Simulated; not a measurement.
This is a relaxation of cell and atoms with a plane-wave code on In4Sb3N, ordered on the zincblende lattice (R3m) with 8 atoms a cell; the level of theory is r2SCAN. It starts from the PBE minimum.

```yaml
crystal:
  lattice:
    - [2.2095073141, 1.2756596426, 14.7259356745]
    - [-2.2095073141, 1.2756596426, 14.7259356745]
    - [0.0, -2.5513192852, 14.7259356745]
  atoms:
    - { symbol: "N", position: [-0.0007281077, -0.0007281077, -0.0007281077] }
    - { symbol: Sb, position: [0.7421541693, 0.7421541693, 0.7421541693] }
    - { symbol: Sb, position: [0.4992371844, 0.4992371844, 0.4992371844] }
    - { symbol: Sb, position: [0.256082455, 0.256082455, 0.256082455] }
    - { symbol: In, position: [0.6759825808, 0.6759825808, 0.6759825808] }
    - { symbol: In, position: [0.4346349626, 0.4346349626, 0.4346349626] }
    - { symbol: In, position: [0.192054162, 0.192054162, 0.192054162] }
    - { symbol: In, position: [0.9505825936, 0.9505825936, 0.9505825936] }
kpoints:
  mp_grid: { grid: [6, 6, 6] }
hamiltonian:
  xc: r2scan
scf:
  occupations: { method: fermi_dirac, width: 0.02 }
relax:
  f_tol: 0.005
  cell: {}
output:
  write_density: true
  write_potential: true
  elf: true
  volumetric_format: npy
```

The trajectory has 7 recorded frames, each with fractional positions and then forces in eV/Å along x, y and z. Some frames, the last among them, repeat a geometry solved again on a basis re-selected at its cell; pressure is positive in compression.

Step 1: energy 0.0 meV/atom from step 1, largest force component 0.144 eV/Å, pressure -1.72 GPa; a = 14.945 Å, b = 14.945 Å, c = 14.945 Å, α = 17.00°, β = 17.00°, γ = 17.00°
```
N  0.9993 0.9993 0.9993     0.000   0.000  -0.144
Sb 0.7422 0.7422 0.7422     0.000   0.000   0.037
Sb 0.4992 0.4992 0.4992     0.000   0.000   0.062
Sb 0.2561 0.2561 0.2561     0.000   0.000   0.104
In 0.6760 0.6760 0.6760     0.000   0.000   0.118
In 0.4346 0.4346 0.4346     0.000   0.000  -0.073
In 0.1921 0.1921 0.1921     0.000   0.000  -0.063
In 0.9506 0.9506 0.9506     0.000   0.000  -0.040
```

Step 2: energy -0.6 meV/atom from step 1, largest force component 0.218 eV/Å, pressure +1.89 GPa; a = 14.540 Å, b = 14.540 Å, c = 14.540 Å, α = 17.12°, β = 17.12°, γ = 17.12°
```
N  0.9995 0.9995 0.9995     0.000   0.000   0.107
Sb 0.7422 0.7422 0.7422     0.000   0.000  -0.018
Sb 0.4992 0.4992 0.4992     0.000   0.000  -0.097
Sb 0.2562 0.2562 0.2562     0.000   0.000  -0.120
In 0.6768 0.6768 0.6768     0.000   0.000  -0.218
In 0.4344 0.4344 0.4344     0.000   0.000   0.083
In 0.1917 0.1917 0.1917     0.000   0.000   0.113
In 0.9499 0.9499 0.9499     0.000   0.000   0.148
```

Problem. Estimate where the relaxation ends.

Solution.
Step 3: energy -6.4 meV/atom from step 1, largest force component 0.128 eV/Å, pressure -0.10 GPa; a = 14.699 Å, b = 14.699 Å, c = 14.699 Å, α = 17.14°, β = 17.14°, γ = 17.14°
```
N  0.9997 0.9997 0.9997     0.000   0.000  -0.073
Sb 0.7420 0.7420 0.7420     0.000   0.000  -0.010
Sb 0.4992 0.4992 0.4992     0.000   0.000   0.003
Sb 0.2564 0.2564 0.2564     0.000   0.000  -0.003
In 0.6759 0.6759 0.6759     0.000   0.000   0.128
In 0.4343 0.4343 0.4343     0.000   0.000  -0.003
In 0.1920 0.1920 0.1920     0.000   0.000  -0.006
In 0.9505 0.9505 0.9505     0.000   0.000  -0.036
```

Step 4 (rejected): energy -6.1 meV/atom from step 1, largest force component 0.128 eV/Å, pressure -0.15 GPa; a = 14.746 Å, b = 14.746 Å, c = 14.746 Å, α = 17.08°, β = 17.08°, γ = 17.08°
```
N  0.9990 0.9990 0.9990     0.000   0.000   0.077
Sb 0.7425 0.7425 0.7425     0.000   0.000  -0.020
Sb 0.4993 0.4993 0.4993     0.000   0.000  -0.003
Sb 0.2560 0.2560 0.2560     0.000   0.000   0.014
In 0.6768 0.6768 0.6768     0.000   0.000  -0.128
In 0.4346 0.4346 0.4346     0.000   0.000  -0.008
In 0.1918 0.1918 0.1918     0.000   0.000   0.005
In 0.9499 0.9499 0.9499     0.000   0.000   0.063
```

Step 5: energy -6.6 meV/atom from step 1, largest force component 0.016 eV/Å, pressure 0.00 GPa; a = 14.702 Å, b = 14.702 Å, c = 14.702 Å, α = 17.12°, β = 17.12°, γ = 17.12°
```
N  0.9995 0.9995 0.9995     0.000   0.000  -0.004
Sb 0.7421 0.7421 0.7421     0.000   0.000   0.016
Sb 0.4992 0.4992 0.4992     0.000   0.000   0.001
Sb 0.2563 0.2563 0.2563     0.000   0.000   0.007
In 0.6763 0.6763 0.6763     0.000   0.000  -0.003
In 0.4344 0.4344 0.4344     0.000   0.000  -0.005
In 0.1919 0.1919 0.1919     0.000   0.000  -0.002
In 0.9503 0.9503 0.9503     0.000   0.000  -0.010
```

Step 6: energy -6.6 meV/atom from step 1, largest force component 0.004 eV/Å, pressure 0.00 GPa; a = 14.700 Å, b = 14.700 Å, c = 14.700 Å, α = 17.12°, β = 17.12°, γ = 17.12°
```
N  0.9995 0.9995 0.9995     0.000   0.000   0.004
Sb 0.7422 0.7422 0.7422     0.000   0.000  -0.004
Sb 0.4992 0.4992 0.4992     0.000   0.000   0.000
Sb 0.2563 0.2563 0.2563     0.000   0.000  -0.001
In 0.6763 0.6763 0.6763     0.000   0.000   0.002
In 0.4344 0.4344 0.4344     0.000   0.000   0.000
In 0.1919 0.1919 0.1919     0.000   0.000   0.001
In 0.9502 0.9502 0.9502     0.000   0.000  -0.001
```

Step 7: energy -6.5 meV/atom from step 1, largest force component 0.004 eV/Å, pressure 0.00 GPa; a = 14.700 Å, b = 14.700 Å, c = 14.700 Å, α = 17.12°, β = 17.12°, γ = 17.12°
```
N  0.9995 0.9995 0.9995     0.000   0.000   0.004
Sb 0.7422 0.7422 0.7422     0.000   0.000  -0.004
Sb 0.4992 0.4992 0.4992     0.000   0.000   0.000
Sb 0.2563 0.2563 0.2563     0.000   0.000  -0.001
In 0.6763 0.6763 0.6763     0.000   0.000   0.002
In 0.4344 0.4344 0.4344     0.000   0.000   0.000
In 0.1919 0.1919 0.1919     0.000   0.000   0.001
In 0.9502 0.9502 0.9502     0.000   0.000  -0.001
```

The walk took 6 steps, besides SCFs solved again on a fresh basis, and changed the volume by -3.5 %. The last SCF, on a fresh basis, lies 6.5 meV an atom below the first. Final cell: space group R3m (No. 160), trigonal; conventional cell a = 4.377 Å, c = 43.445 Å, 30.04 Å³ an atom. N is surrounded by 4 In at 2.14–2.57 Å; Sb is surrounded by 4 In at 2.76–2.86 Å; Sb is surrounded by 4 In at 2.77–2.82 Å; Sb is surrounded by 4 In at 2.79–2.80 Å; In is surrounded by 3 N at 2.57 Å and 1 Sb at 2.86 Å; In is surrounded by 4 Sb at 2.76–2.82 Å; In is surrounded by 4 Sb at 2.77–2.80 Å; In is surrounded by 1 N at 2.14 Å and 3 Sb at 2.79 Å.

Command: `dft run input.yaml --threads 4 --pin off --max-ram 6451MiB --backend cpu --events-out ev --progress --plain --runs-dir out`. Wall time 3.9 min on 4 threads of Arm Neoverse V1, on a shared host; peak host memory 1.4 GiB.

The cell comes from a prototype generator: it can be a known phase or a hypothetical one. Spin polarisation is off.
